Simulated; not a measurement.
Structure: AlGaN2 as one 8-atom ordering (I4_1/amd) on the rocksalt lattice, at its r2SCAN minimum. Around Al lie 6 N at 2.02–2.07 Å; around N lie 3 Al at 2.02–2.07 Å and 3 Ga at 2.07–2.12 Å; around Ga lie 6 N at 2.07–2.12 Å.

Space group I4_1/amd:1 (No. 141). a = 4.129 Å, b = 4.129 Å, c = 8.281 Å, α = 90.00°, β = 90.00°, γ = 90.00°
```csv
atom,site,symmetry,x,y,z
Al,4a,-4m2,0.0000,0.5000,0.2500
N,8e,2mm.,0.0000,0.5000,0.0060
Ga,4b,-4m2,0.5000,0.0000,0.2500
```

The questions ask for values computed with an electronic-structure code on this geometry. No magnetic order. The prototype was imposed, so other structures may be more stable.

Question: What gap does r2SCAN give, and where are the band edges?

Answer: With r2SCAN the valence top lies at k = (-0.159, -0.159, -0.367) and the conduction bottom at Γ, 2.73 eV higher; the smallest vertical gap, at Γ, is 2.92 eV.

Question: Estimate the gap with PBE+SOC on 8×8×8.

Answer: With PBE+SOC the valence top lies at k = (-0.159, -0.159, -0.367) and the conduction bottom at Γ, 2.13 eV higher; the smallest vertical gap, at Γ, is 2.31 eV. The gap differs by -0.60 eV from r2SCAN's.

Question: What does HSE06 give for the gap (6×6×6 mesh)?

Answer: HSE06 gives an indirect gap of 3.47 eV, from k = (-0.159, -0.159, -0.367) to Γ; the least direct gap is 3.66 eV at Γ. The gap differs by +0.74 eV from r2SCAN's.

Question: How does the gap change from r2SCAN to PBE0 (6×6×6)?

Answer: The PBE0 gap is indirect, 4.18 eV (k = (-0.159, -0.159, -0.367) to Γ), below the direct gap of 4.38 eV at Γ. The gap differs by +1.45 eV from r2SCAN's.

Question: What do these levels agree on?

Answer: All these functionals give a gap of the same kind, indirect.

Only the levels marked +SOC include spin-orbit coupling.

Where an edge lies off the special points, it is a point of the mesh or the k point where a search put PBE's edge or least direct gap, reused for the other functionals, whose own edges may lie a little apart.

Coordinates of k points refer to the reciprocal vectors of the primitive cell of the runs.

PBE's own run along the path (2.14 eV) came before the search for the edges and missed one, so it isn't listed.

Cost: 7 timed runs behind this (inputs of 8 atoms) took 5 to 79 s of wall time each (median 29 s), on 2 threads of AMD EPYC 7R13 (Zen 3), plus one NVIDIA H100 GPU for 3 of the runs. Among them: PBE band structure, 5 s on 2 threads; r2SCAN single point, 8.3 s on 2 threads; PBE relaxation, 29 s on 2 threads; r2SCAN relaxation, 35 s on 2 threads; HSE06 single point, 70 s on one NVIDIA H100 GPU, with 2 threads; PBE0 single point, 79 s on one NVIDIA H100 GPU, with 2 threads. This isn't a like-for-like benchmark. The hosts were shared, so the times are rough. The program was a development build.
